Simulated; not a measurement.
# Na2Te (antifluorite): equation of state and elastic constants

Aim: the bulk modulus of Na2Te (antifluorite) from energies at several volumes around the relaxed one, then the elastic tensor. This structure was made by substitution into a known type, so it needn't be the compound's stable form.

Computed with an electronic-structure code (DFT PBEsol, scalar-relativistic, plane waves, PAW, unless a step's input says otherwise).

### Step 1. Starting point

The structure is cubic, space group Fm-3m (No. 225). The conventional cell has a = 7.250 Å, b = 7.250 Å, c = 7.250 Å, α = 90.00°, β = 90.00°, γ = 90.00°. Na (site symmetry -43m) has 4 Te at 3.14 Å as nearest neighbours. Te (site symmetry m-3m) is surrounded by 8 Na at 3.14 Å.

Structure file:

```
CELL_PARAMETERS angstrom
0.00000 3.62507 3.62507
3.62507 0.00000 3.62507
3.62507 3.62507 0.00000
ATOMIC_POSITIONS crystal
Na 0.25000 0.25000 0.25000
Na 0.75000 0.75000 0.75000
Te 0.00000 0.00000 0.00000
```

This cell comes from an earlier session at PBEsol: 31.758 Å³/atom at -0.03 GPa, on a 8×8×8 mesh.

Volume factors to run: 0.980, 1.020, 0.960, 1.040.

### Step 2. Scaling the volume by 0.980

Contents of input.yaml:

```yaml
crystal:
  lattice:
    - [0.0, 3.6007443768, 3.6007443768]
    - [3.6007443768, 0.0, 3.6007443768]
    - [3.6007443768, 3.6007443768, 0.0]
  atoms:
    - { symbol: Na, position: [0.25, 0.25, 0.25] }
    - { symbol: Na, position: [0.75, 0.75, 0.75] }
    - { symbol: Te, position: [0.0, 0.0, 0.0] }
basis:
  ecutwfc: 420
  ecutrho_ratio: 4
kpoints:
  mp_grid: { grid: [8, 8, 8] }
hamiltonian:
  xc: pbesol
scf:
  occupations: { method: gaussian, width: 0.05 }
output:
  forces: true
  stress: true
  eigenvalues: true
```

Standard output (excerpt; [...] marks lines left out):

```text
Warning: RAYON_NUM_THREADS=4 ignored (pool sized by the plan → 4); use --threads N
[...]
Pseudopotentials: kind: paw
Pseudopotential: Na, paw, valence charge 9, recommended cutoff 420 eV (normal), Na.paw
Pseudopotential: Te, paw, valence charge 16, recommended cutoff 420 eV (normal), Te.paw
Functional definition: PBEsol
[...]
Crystal: 3 atoms, lattice volume = 93.370 Å³
Basis set: ecut = 420 eV, 1837 PW (Γ), exchange–correlation on 72×72×72 points (8 copies of the dense FFT grid, shifted against one another)
Bands: 21, of which v1, the nominal top of the filled ones, is band 17 counted from 1 (16 counted from 0)
Symmetry: 48 space group operations
Space group: Fm-3m (ITA 225), of the structure as read, at distance tolerance 4.5e-5 Å
k-points: 29 of 512
[...]
SCF iter   1: F=—  HF=-9855.962179 eV  |F-HF|=—  |Δ(HF+E_count)|=         —  Δρ=2.24e-3  dr2=5.14e-3  ethr=1.77e-3  ⟨swp⟩=6.1  Hψ=2880  notcnv=0
[...]
SCF iter   6: F=-9855.958711 eV  HF=-9855.958711 eV  |F-HF|=4.01e-9  |Δ(HF+E_count)|=   1.14e-8  Δρ=1.57e-6  dr2=2.26e-9  ethr=9.95e-11  ⟨swp⟩=2.8  Hψ=2334  notcnv=0
[...]
SCF converged after 6 iterations
Free energy (F): -9855.958711 eV
[...]
E sigma→0 (E₀):  -9855.958711 eV
Fermi energy:    4.008576 eV
[...]
--- Forces (eV/Å), atoms counted from 1 ---
  atom   1  Na     0.00000000    -0.00000000     0.00000000
  atom   2  Na    -0.00000000    -0.00000000     0.00000000
  atom   3  Te    -0.00000000     0.00000000     0.00000000
[...]
--- Stress (GPa, compression-positive) ---
        0.396690      -0.000000       0.000000
       -0.000000       0.396690      -0.000000
       -0.000000      -0.000000       0.396690
  P = ⅓ Tr σ = 0.3967 GPa (3.967 kbar)
--- Band table (eV; the first three rows and the last of 29) ---
  k-point 0: bands = ["-47.6858", "-47.6825", "-31.5860", "-31.5860", "-31.5860", "-31.5790", "-31.5790", "-19.7831", "-19.7831", "-19.7831", "-19.7610", "-19.7610", "-19.7610", "-6.2933", "2.9741", "2.9741", "2.9741", "5.0418", "8.7463", "8.7463", "8.7463"]
[...]
```

Run time: 0.59 s. Hardware: 4 threads of an x86-64 CPU, shared host; peak memory 0.46 GiB.

This gives: volume 31.123 Å³/atom, pressure 0.40 GPa, gap on the mesh 2.07 eV.

### Step 3. Volume × 1.020

input.yaml, as its differences from that of step 2:

```diff
@@ -2,5 +2,5 @@
   lattice:
-    - [0.0, 3.6007443768, 3.6007443768]
-    - [3.6007443768, 0.0, 3.6007443768]
-    - [3.6007443768, 3.6007443768, 0.0]
+    - [0.0, 3.649082284, 3.649082284]
+    - [3.649082284, 0.0, 3.649082284]
+    - [3.649082284, 3.649082284, 0.0]
   atoms:
```

Standard output (excerpt; [...] marks lines left out):

```text
Warning: RAYON_NUM_THREADS=4 ignored (pool sized by the plan → 4); use --threads N
[...]
[... 4 set-up lines as earlier in the session ...]
[...]
Crystal: 3 atoms, lattice volume = 97.181 Å³
Basis set: ecut = 420 eV, 1917 PW (Γ), exchange–correlation on 72×72×72 points (8 copies of the dense FFT grid, shifted against one another)
Bands: 21, of which v1, the nominal top of the filled ones, is band 17 counted from 1 (16 counted from 0)
[... 1 set-up line as earlier in the session ...]
Space group: Fm-3m (ITA 225), of the structure as read, at distance tolerance 4.6e-5 Å
k-points: 29 of 512
[...]
SCF iter   1: F=—  HF=-9855.961212 eV  |F-HF|=—  |Δ(HF+E_count)|=         —  Δρ=2.09e-3  dr2=4.10e-3  ethr=1.77e-3  ⟨swp⟩=6.0  Hψ=2868  notcnv=0
[...]
SCF iter   6: F=-9855.958238 eV  HF=-9855.958238 eV  |F-HF|=3.91e-9  |Δ(HF+E_count)|=   1.37e-8  Δρ=1.84e-6  dr2=3.67e-9  ethr=1.12e-10  ⟨swp⟩=2.8  Hψ=2311  notcnv=0
[...]
SCF converged after 6 iterations
Free energy (F): -9855.958238 eV
[...]
E sigma→0 (E₀):  -9855.958238 eV
Fermi energy:    3.674868 eV
[...]
--- Forces (eV/Å), atoms counted from 1 ---
  atom   1  Na     0.00000000    -0.00000000     0.00000000
  atom   2  Na    -0.00000000    -0.00000000    -0.00000000
  atom   3  Te    -0.00000000     0.00000000    -0.00000000
[...]
--- Stress (GPa, compression-positive) ---
       -0.408333       0.000000       0.000000
        0.000000      -0.408333       0.000000
       -0.000000       0.000000      -0.408333
  P = ⅓ Tr σ = -0.4083 GPa (-4.083 kbar)
--- Band table (eV; the first three rows and the last of 29) ---
  k-point 0: bands = ["-48.0358", "-48.0331", "-31.8686", "-31.8686", "-31.8686", "-31.8624", "-31.8624", "-20.1296", "-20.1296", "-20.1296", "-20.1105", "-20.1105", "-20.1105", "-6.5092", "2.6915", "2.6915", "2.6915", "4.6568", "8.3790", "8.3790", "8.3790"]
[...]
```

Run time: 0.53 s. Hardware: 4 threads of an x86-64 CPU, shared host; peak memory 0.45 GiB.

Result: volume 32.394 Å³/atom, pressure -0.41 GPa, gap on the mesh 1.97 eV.

### Step 4. Scaling the volume by 0.960

input.yaml, as its differences from that of step 3:

```diff
@@ -2,5 +2,5 @@
   lattice:
-    - [0.0, 3.649082284, 3.649082284]
-    - [3.649082284, 0.0, 3.649082284]
-    - [3.649082284, 3.649082284, 0.0]
+    - [0.0, 3.57608097, 3.57608097]
+    - [3.57608097, 0.0, 3.57608097]
+    - [3.57608097, 3.57608097, 0.0]
   atoms:
```

Standard output (excerpt; [...] marks lines left out):

```text
Warning: RAYON_NUM_THREADS=4 ignored (pool sized by the plan → 4); use --threads N
[...]
[... 4 set-up lines as earlier in the session ...]
[...]
Crystal: 3 atoms, lattice volume = 91.464 Å³
Basis set: ecut = 420 eV, 1807 PW (Γ), exchange–correlation on 72×72×72 points (8 copies of the dense FFT grid, shifted against one another)
Bands: 21, of which v1, the nominal top of the filled ones, is band 17 counted from 1 (16 counted from 0)
[... 2 set-up lines as earlier in the session ...]
k-points: 29 of 512
[...]
SCF iter   1: F=—  HF=-9855.954873 eV  |F-HF|=—  |Δ(HF+E_count)|=         —  Δρ=2.32e-3  dr2=5.70e-3  ethr=1.77e-3  ⟨swp⟩=6.1  Hψ=2885  notcnv=0
[...]
SCF iter   6: F=-9855.951238 eV  HF=-9855.951238 eV  |F-HF|=2.78e-9  |Δ(HF+E_count)|=   1.54e-8  Δρ=1.28e-6  dr2=1.35e-9  ethr=6.73e-11  ⟨swp⟩=2.4  Hψ=2215  notcnv=0
[...]
SCF converged after 6 iterations
Free energy (F): -9855.951238 eV
[...]
E sigma→0 (E₀):  -9855.951238 eV
Fermi energy:    4.187022 eV
[...]
--- Forces (eV/Å), atoms counted from 1 ---
  atom   1  Na    -0.00000000     0.00000000    -0.00000000
  atom   2  Na     0.00000000    -0.00000000    -0.00000000
  atom   3  Te    -0.00000000     0.00000000     0.00000000
[...]
--- Stress (GPa, compression-positive) ---
        0.868138      -0.000000       0.000000
       -0.000000       0.868138       0.000000
        0.000000       0.000000       0.868138
  P = ⅓ Tr σ = 0.8681 GPa (8.681 kbar)
--- Band table (eV; the first three rows and the last of 29) ---
  k-point 0: bands = ["-47.5021", "-47.4984", "-31.4353", "-31.4353", "-31.4353", "-31.4278", "-31.4278", "-19.6012", "-19.6012", "-19.6012", "-19.5775", "-19.5775", "-19.5775", "-6.1786", "3.1252", "3.1252", "3.1252", "5.2476", "8.9415", "8.9415", "8.9415"]
[...]
```

It took 0.53 s on 4 threads of an x86-64 CPU, shared host; peak memory 0.44 GiB.

Result: volume 30.488 Å³/atom, pressure 0.87 GPa, mesh gap 2.12 eV.

### Step 5. Scaling the volume by 1.040

input.yaml, as its differences from that of step 4:

```diff
@@ -2,5 +2,5 @@
   lattice:
-    - [0.0, 3.57608097, 3.57608097]
-    - [3.57608097, 0.0, 3.57608097]
-    - [3.57608097, 3.57608097, 0.0]
+    - [0.0, 3.6727782875, 3.6727782875]
+    - [3.6727782875, 0.0, 3.6727782875]
+    - [3.6727782875, 3.6727782875, 0.0]
   atoms:
```

Standard output (excerpt; [...] marks lines left out):

```text
Warning: RAYON_NUM_THREADS=4 ignored (pool sized by the plan → 4); use --threads N
[...]
[... 4 set-up lines as earlier in the session ...]
[...]
Crystal: 3 atoms, lattice volume = 99.086 Å³
Basis set: ecut = 420 eV, 1917 PW (Γ), exchange–correlation on 72×72×72 points (8 copies of the dense FFT grid, shifted against one another)
Bands: 21, of which v1, the nominal top of the filled ones, is band 17 counted from 1 (16 counted from 0)
[... 2 set-up lines as earlier in the session ...]
k-points: 29 of 512
[...]
SCF iter   1: F=—  HF=-9855.954022 eV  |F-HF|=—  |Δ(HF+E_count)|=         —  Δρ=2.03e-3  dr2=3.79e-3  ethr=1.77e-3  ⟨swp⟩=6.0  Hψ=2872  notcnv=0
[...]
SCF iter   6: F=-9855.951305 eV  HF=-9855.951305 eV  |F-HF|=5.72e-9  |Δ(HF+E_count)|=   1.16e-8  Δρ=1.86e-6  dr2=3.54e-9  ethr=1.66e-10  ⟨swp⟩=3.0  Hψ=2347  notcnv=0
[...]
SCF converged after 6 iterations
Free energy (F): -9855.951305 eV
[...]
E sigma→0 (E₀):  -9855.951305 eV
Fermi energy:    3.518727 eV
[...]
--- Forces (eV/Å), atoms counted from 1 ---
  atom   1  Na    -0.00000000    -0.00000000     0.00000000
  atom   2  Na     0.00000000    -0.00000000     0.00000000
  atom   3  Te    -0.00000000     0.00000000    -0.00000000
[...]
--- Stress (GPa, compression-positive) ---
       -0.751257      -0.000000      -0.000000
       -0.000000      -0.751257       0.000000
        0.000000      -0.000000      -0.751257
  P = ⅓ Tr σ = -0.7513 GPa (-7.513 kbar)
--- Band table (eV; the first three rows and the last of 29) ---
  k-point 0: bands = ["-48.2026", "-48.2002", "-32.0011", "-32.0011", "-32.0011", "-31.9953", "-31.9953", "-20.2949", "-20.2949", "-20.2949", "-20.2770", "-20.2770", "-20.2770", "-6.6108", "2.5593", "2.5593", "2.5593", "4.4767", "8.2061", "8.2061", "8.2061"]
[...]
```

It took 0.56 s on 4 threads of an x86-64 CPU, shared host; peak memory 0.46 GiB.

This gives: volume 33.029 Å³/atom, pressure -0.75 GPa, gap on the mesh 1.92 eV.

### Step 6. The fit

Energies have the smearing extrapolated to zero and count from the lowest point.

```
volume (Å³/atom)  energy (meV/atom)  pressure (GPa)  gap (eV)
          30.488               3.21            0.87      2.12
          31.123               0.72            0.40      2.07
          31.758               0.00           -0.03      2.02
          32.394               0.88           -0.41      1.97
          33.029               3.19           -0.75      1.92
```

volume (Å³/atom), energy (meV/atom) and a bar:
```
    30.49        3.2 ##############################
    31.12        0.7 #######
    31.76        0.0 
    32.39        0.9 ########
    33.03        3.2 ##############################
```

(Part 1 of 2 ends here.)
